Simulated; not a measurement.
# SrCoO3: the cost of one run

Program: an electronic-structure code through its Python package. Level of theory: DFT LDA+U, plane waves, PAW. These are calculated values, not measurements.

### Step 1. The system

The structure is cubic, space group Pm-3m (No. 221). Conventional cell: a = 3.829 Å, b = 3.829 Å, c = 3.829 Å, α = 90.00°, β = 90.00°, γ = 90.00°. Around Sr (site symmetry m-3m) lie 12 O at 2.71 Å. Co (site symmetry m-3m) is surrounded by 6 O at 1.91 Å. O (site symmetry 4/mmm) has 2 Co at 1.91 Å and 4 Sr at 2.71 Å in its first shell of neighbours.

Input file srcoo3.cif:

```cif
data_SrCoO3
_cell_length_a 3.828900
_cell_length_b 3.828900
_cell_length_c 3.828900
_cell_angle_alpha 90.00000
_cell_angle_beta 90.00000
_cell_angle_gamma 90.00000
_symmetry_space_group_name_H-M 'P 1'
_symmetry_Int_Tables_number 1
loop_
_symmetry_equiv_pos_as_xyz
'x, y, z'
loop_
_atom_site_label
_atom_site_type_symbol
_atom_site_fract_x
_atom_site_fract_y
_atom_site_fract_z
Sr1 Sr    0.000000    0.000000    0.000000
Co2 Co    0.500000    0.500000    0.500000
O3 O    0.500000    0.500000    0.000000
O4 O    0.000000    0.500000    0.500000
O5 O    0.500000    0.000000    0.500000
```

### Step 2. Script

Input file plus_u_srcoo3.py:

```python
"""How the states of SrCoO3 follow the Hubbard U."""

from dataclasses import dataclass
import logging
import sys

import dft as az
from ase.io import read
import numpy as np
import pandas as pd

logging.basicConfig(stream=sys.stdout, format="%(levelname)s:%(name)s:%(message)s")
log = logging.getLogger("run")
log.setLevel(logging.INFO)


@dataclass(frozen=True)
class RunConfig:
    xc: str = "LDA"
    ecut: int = 420
    smearing: str = "fermi_dirac"
    width_ev: float = 0.1


opts = RunConfig()


def count_gap(report):
    # lowest empty less highest filled band, counting bands; zero where they overlap
    return max(report.get("gap_by_band_count_ev") or 0.0, 0.0)


def main() -> None:
    atoms = read("srcoo3.cif")
    srcoo3 = az.Crystal.from_ase(atoms).moments(Co=3.2)

    model = (
        srcoo3.calculation()
        .functional(opts.xc)
        .basis(opts.ecut)
        .kpoints(7)
        .occupations(opts.smearing, width=opts.width_ev)
        .spin("collinear")
        .band_table()
    )
    rows = []
    for u in [0.0, 2.0, 4.0, 6.0]:
        report = model.hubbard("Co", "d", u_eff=u).run().report
        shell = report["hubbard"]["n_scf"]
        rows.append((u, count_gap(report), sum(shell) / len(shell), max(abs(m) for m in report["site_moments_mub"]), report["n_iterations"]))
    print(pd.DataFrame(rows, columns=["U_eff eV", "gap by band count eV", "Co d occupation (projector)", "largest moment muB", "iterations"]).round(4).to_string(index=False))


if __name__ == "__main__":
    main()
```

### Step 3. The calls as engine input

The package turns the script's settings into the engine's input (first run):

```yaml
crystal:
  lattice:
    - [3.8289, 0.0, 0.0]
    - [0.0, 3.8289, 0.0]
    - [0.0, 0.0, 3.8289]
  atoms:
    - { symbol: Sr, position: [0.0, 0.0, 0.0] }
    - { symbol: Co, position: [0.5, 0.5, 0.5] }
    - { symbol: O, position: [0.5, 0.5, 0.0] }
    - { symbol: O, position: [0.0, 0.5, 0.5] }
    - { symbol: O, position: [0.5, 0.0, 0.5] }
basis:
  ecutwfc: 420.0
kpoints:
  mp_grid:
    grid: [7, 7, 7]
hamiltonian:
  xc: lda
  hubbard:
    - { species: Co, l: d, u_eff: 0.0 }
magnetization:
  spin_polarized: true
  per_species:
    Co: 3.2
scf:
  occupations:
    method: fermi_dirac
    width: 0.1
output:
  eigenvalues: true
```

### Step 4. Launch

Run with:

```
$ python plus_u_srcoo3.py
```

**Question.** How long does this script take on 1 thread of Arm Neoverse V2, shared host, and how much memory does it need?

About 20 min, with a peak of 1.8 GiB.
